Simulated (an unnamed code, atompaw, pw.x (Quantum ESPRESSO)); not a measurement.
Equation-of-state test of one PAW (atompaw) potential (Gd (Z = 64))

atompaw 4.2.0.5 input, output lines left out:

```
Gd 64
GGA-PBE scalarrelativistic loggrid 2001 logderivrange -6 5 276
6 6 5 4 0 0
6 1 0
5 2 1
4 3 7
0 0 0
c
c
c
c
v
v
c
c
c
v
v
c
c
v
v
3
3.00 2.55 2.40 2.35
n
n
y
0.55
n
y
0.2
n
custom rrkj vanderbiltortho besselshape
4 0 troulliermartins
1.75
3.00
2.65
3.00
3.00
3.00
1.45
1.45
```

Crystal test: diamond Gd in pw.x 7.5, no spin, 8³ k-points, Fermi–Dirac smearing 0.01 Ry, cutoffs 135/900 Ry. The reference is all-electron LAPW (unnamed code) with the same functional, mesh and smearing; V0 and B0 come from Birch–Murnaghan fits to the pressures at five volumes. Errors are pseudo minus all-electron; Δ is the rms difference of the E(V) curves that follow from these fits, minima aligned, over ±6 % about the mean V0. Mesh and smearing are coarse, so the numbers serve the comparison and aren't converged zero-temperature values; the lattice is a test structure that the element need not adopt. Spin polarisation and strong correlation are left out, which matters for this element.

```json
{"V (Å³/atom)": "20.431", "P all-electron (GPa)": "4.77", "P pseudo (GPa)": "-4.89"}
{"V (Å³/atom)": "20.968", "P all-electron (GPa)": "2.16", "P pseudo (GPa)": "-6.40"}
{"V (Å³/atom)": "21.506", "P all-electron (GPa)": "-0.02", "P pseudo (GPa)": "-7.62"}
{"V (Å³/atom)": "22.044", "P all-electron (GPa)": "-1.84", "P pseudo (GPa)": "-8.71"}
{"V (Å³/atom)": "22.581", "P all-electron (GPa)": "-3.35", "P pseudo (GPa)": "-9.53"}
```

All-electron: a0 = 5.561 Å (V0 = 21.50 Å³/atom), B0 = 79.7 GPa.

Pseudopotential: mean pressure error (GPa): -7.77. The pressure does not cross zero within the volumes sampled, so no fit is given. The largest radius (3.00 bohr) exceeds half the bond length (2.28 bohr), so the spheres overlap, which is one possible source of error among others. This is a poor potential for the solid.

**Question.** At the middle volume, how do free energy and pressure move when the wave cutoff is lowered (ecutrho held at 900 Ry)?

**Answer.**

```json
{"cutoff (Ry)": "61", "shift of F (meV/atom)": "+246.7", "shift of P (GPa)": "-8.39"}
{"cutoff (Ry)": "81", "shift of F (meV/atom)": "+128.8", "shift of P (GPa)": "-2.70"}
{"cutoff (Ry)": "108", "shift of F (meV/atom)": "+7.9", "shift of P (GPa)": "+0.23"}
```

The 8 pw.x runs together took about 35 min on one core of a shared server CPU.
